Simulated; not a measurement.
**SrTe: a single-point run**

Wanted: a converged single-point run for SrTe, and a check of what comes out. The structure is shown as the input types it. The cell is built on a prototype (zincblende) and needn't be the phase found in nature.

Program: an electronic-structure code. Level of theory: density functional or hybrid calculation with the settings of its input, plane waves (as first typed). These are calculated values, not measurements.

5 further runs of the same task are left out: 1 for a known fault of the program, 4 that didn't finish.

### Step 1. The structure to begin with

Symmetry: F-43m, No. 216, cubic system. Conventional cell: a = 7.450 Å, b = 7.450 Å, c = 7.450 Å, α = 90.00°, β = 90.00°, γ = 90.00°. Around Sr (site symmetry -43m) lie 4 Te at 3.23 Å. Te (site symmetry -43m) is surrounded by 4 Sr at 3.23 Å.

Structure file:

```
CELL_PARAMETERS angstrom
0.00000 3.72483 3.72483
3.72483 0.00000 3.72483
3.72483 3.72483 0.00000
ATOMIC_POSITIONS crystal
Sr 0.00000 0.00000 0.00000
Te 0.25000 0.25000 0.25000
```

### Step 2. The calculation

File input.yaml:

```yaml
crystal:
  lattice:
    - [0.0, 3.7248317955, 3.7248317955]
    - [3.7248317955, 0.0, 3.7248317955]
    - [3.7248317955, 3.7248317955, 0.0]
  atoms:
    - { symbol: Sr, position: [0.0, 0.0, 0.0] }
    - { symbol: Te, position: [0.25, 0.25, 0.25] }
kpoints:
  mp_grid: { grid: [4, 4, 4] }
hamiltonian:
  xc: r2scan
scf:
  occupations: { method: fixed }
  n_extra_bands: 4
  mixing: { beta: 0.005 }
  max_iter: 58
output:
  forces: true
  stress: true
  eigenvalues: true
```

On the command line:

```console
$ dft run input.yaml --threads 4 --pin off --max-ram 3686MiB --backend cpu --events-out ev --progress --plain --runs-dir out
```

**Question.** How will this run end, and is anything wrong with its input?

The program finished normally. That alone doesn't make the input a sound one.

The suspect setting: scf.mixing.beta is 0.005. What could go wrong: mixing too weak. Here it converged all the same; such a setting changes the road, not the converged state.

The test: delete scf.mixing.beta (the default then holds).

Of two timed runs behind this (inputs of 2 atoms), the shorter needed 1.2 s of wall time and the longer 1.5 s, on 4 threads of Arm Neoverse V2. Of these: r2SCAN single point, 1.2 s. The hosts were shared, so the times are rough. The program was a development build.
